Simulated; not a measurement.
All numbers below come from DFT PBE, scalar-relativistic, plane waves, PAW. All cells share a 420 eV cutoff and Γ-centred k meshes spaced at most about 0.3 Å⁻¹ (about 0.25 or finer for metals, 2π included). No spin polarisation.

All energies are static (0 K, no zero-point motion).

Two relaxed structures of Sn4Ge3Te:

A.

Space group I-42m (No. 121). a = 6.419 Å, b = 6.419 Å, c = 13.098 Å, α = 90.00°, β = 90.00°, γ = 90.00°
```json
{"atom": "Sn", "site": "8i", "symmetry": "..m", "x": "0.7722", "y": "0.7722", "z": "0.3645"}
{"atom": "Ge", "site": "2b", "symmetry": "-42m", "x": "0.5000", "y": "0.5000", "z": "0.0000"}
{"atom": "Ge", "site": "4d", "symmetry": "-4..", "x": "0.5000", "y": "0.0000", "z": "0.2500"}
{"atom": "Te", "site": "2a", "symmetry": "-42m", "x": "0.0000", "y": "0.0000", "z": "0.0000"}
```

B.

Space group Pm-3m (No. 221). a = 5.963 Å, b = 5.963 Å, c = 5.963 Å, α = 90.00°, β = 90.00°, γ = 90.00°
```json
{"atom": "Sn", "site": "3c", "symmetry": "4/mm.m", "x": "0.0000", "y": "0.5000", "z": "0.5000"}
{"atom": "Sn", "site": "1a", "symmetry": "m-3m", "x": "0.0000", "y": "0.0000", "z": "0.0000"}
{"atom": "Ge", "site": "3d", "symmetry": "4/mm.m", "x": "0.5000", "y": "0.0000", "z": "0.0000"}
{"atom": "Te", "site": "1b", "symmetry": "m-3m", "x": "0.5000", "y": "0.5000", "z": "0.5000"}
```

Task: Which form is favoured at zero pressure, and by what margin per atom?

Result: A is lower, by 13 meV/atom. A has space group I-42m (No. 121), 33.7 Å³/atom and no gap on its mesh; B has space group Pm-3m (No. 221), 26.5 Å³/atom and no gap. Counting Ge or Te atoms around Sn (for each partner element, those within 1.25 times its shortest distance or 1.15 times the sum of covalent radii, where it is the nearest in units of that sum or under 1.3), A has Sn 4 and B has Sn 6. The lower one is the more open, so pressure narrows the difference. Even the lower one lies +0.11 eV/atom against the reference forms of the elements (uncorrected), so neither is stable at this level. In A, Sn is surrounded by 3 Ge at 2.73 Å and 1 Te at 3.04 Å; Ge on a site of symmetry -42m has 4 Sn at 2.73 Å; Te has 4 Sn at 3.04 Å; 1 more site not described. In B, Sn on a site of symmetry 4/mmm is surrounded by 2 Te at 2.98 Å and 4 Ge at 2.98 Å; Ge has 6 Sn at 2.98 Å; Te is surrounded by 6 Sn at 2.98 Å; 1 more site not described. Both come from invented guesses. The lowest form computed isn't among them: it has space group Cmmm (No. 65), 26.1 Å³/atom and lies 21 meV/atom below the best shown.

For metals, differences of a few meV/atom aren't resolved. These runs have no spin–orbit coupling, which can matter for Te. Cells relaxed within their symmetry can be saddle points. Some types were kept out of the candidates beforehand, so the set may lack a known form.
